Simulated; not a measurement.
Run this with the program through its Python package and show what comes out.

`prototypes_tl3zn.py`
```python
"""Relaxed energies of Tl3Zn in several structure types."""

import warnings

import dft as az
import numpy as np
import spglib


def cu3au(first, second, a):
    return (
        az.Lattice.cubic(a)
        .space_group(221)
        .atom(first, (0, 0, 0))
        .atom(second, (0, 0.5, 0.5))
    )


def fe3al(A, B, a):
    return (
        az.Lattice.fcc(a)
        .space_group(225)
        .atom(A, (0, 0, 0))
        .atom(B, (0.5, 0.5, 0.5))
        .atom(B, (0.25, 0.25, 0.25))
        .primitive()
    )


def reo3(first, second, a):
    return (
        az.Lattice.cubic(a)
        .space_group(221)
        .atom(first, (0, 0, 0))
        .atom(second, (0.5, 0, 0))
    )


def ground_state(name, crystal):
    calc = (
        crystal.calculation()
        .functional(az.Functional.LDA)
        .basis(18 * az.Ha)
        .accuracy("medium")
        .mixing("msr1", preconditioner="none")
        .scf(extra_bands=16)
        .kpoints(spacing=0.26)
        .occupations("gaussian", width=0.05)
        .stress()
        .band_table()
    )
    calc = calc.relax(force_tolerance=0.03, cell=True)
    return calc.run(threads=1)


def pressure_gpa(outcome):
    return float(np.trace(outcome.report["stress_gpa"]) / 3)


def space_group(outcome):
    sites = outcome.report["lattice"]["sites"]
    kinds = sorted({site["symbol"] for site in sites})
    cell = (outcome.lattice.cell_ang, [site["position_frac"] for site in sites], [kinds.index(site["symbol"]) for site in sites])
    return spglib.get_spacegroup(cell, symprec=0.01)


def volume_per_atom(outcome):
    return abs(np.linalg.det(outcome.lattice.cell_ang)) / len(outcome.lattice.sites)

# starting lattice constants are rough guesses; the relaxation finds the rest
warnings.simplefilter("ignore", az.DeckWarning)

phases = {}
phases["Cu3Au"] = cu3au("Zn", "Tl", 4.83)
phases["Fe3Al"] = fe3al("Zn", "Tl", 7.66)
phases["ReO3"] = reo3("Zn", "Tl", 5.27)

done = {}
for name, crystal in phases.items():
    done[name] = ground_state(name, crystal)
    print(f"{name}: {done[name].report['energy_sigma0_ev']:.4f} eV, {len(done[name].lattice.sites)} atoms")

energy = {name: o.report["energy_sigma0_ev"] / len(o.lattice.sites) for name, o in done.items()}
lowest = min(energy.values())
rows = [(name, len(o.lattice.sites), 1000 * (energy[name] - lowest), pressure_gpa(o), space_group(o), volume_per_atom(o)) for name, o in done.items()]
rows.sort(key=lambda row: row[2])
print("| phase | atoms | dE (meV/atom) | P (GPa) | space group | V (A^3/atom) |")
print("| --- | --- | --- | --- | --- | --- |")
for row in rows:
    print(f"| {row[0]} | {row[1]:d} | {row[2]:.1f} | {row[3]:.2f} | {row[4]} | {row[5]:.3f} |")
print("order:", " < ".join(row[0] for row in rows))
```

```console
$ python prototypes_tl3zn.py
Cu3Au: -36685.4040 eV, 4 atoms
Fe3Al: -36685.2225 eV, 4 atoms
ReO3: -36684.1153 eV, 4 atoms
| phase | atoms | dE (meV/atom) | P (GPa) | space group | V (A^3/atom) |
| --- | --- | --- | --- | --- | --- |
| Cu3Au | 4 | 0.0 | -0.03 | Pm-3m (221) | 24.209 |
| Fe3Al | 4 | 45.4 | -0.04 | Fm-3m (225) | 24.801 |
| ReO3 | 4 | 322.2 | 0.00 | Pm-3m (221) | 35.814 |
order: Cu3Au < Fe3Al < ReO3
```

Caveats:
- These settings explore the input space; cutoff and mesh may be short of convergence.
- Pressure is positive in compression.
- The meshes are coarse for the metals among these phases, whose energies can be off by up to 40 meV an atom.
- Spin-orbit coupling, which matters for elements this heavy, is left out.
- The cells are built on prototypes, so most aren't the phase found in nature. Rows bear the name of their start, and a relaxation keeps or raises the symmetry. Differences under about 40 meV an atom lie within the error of mesh and functional.
- Timing: 57 s on 1 thread of Arm Neoverse V2 (shared host), peak memory 0.48 GiB.
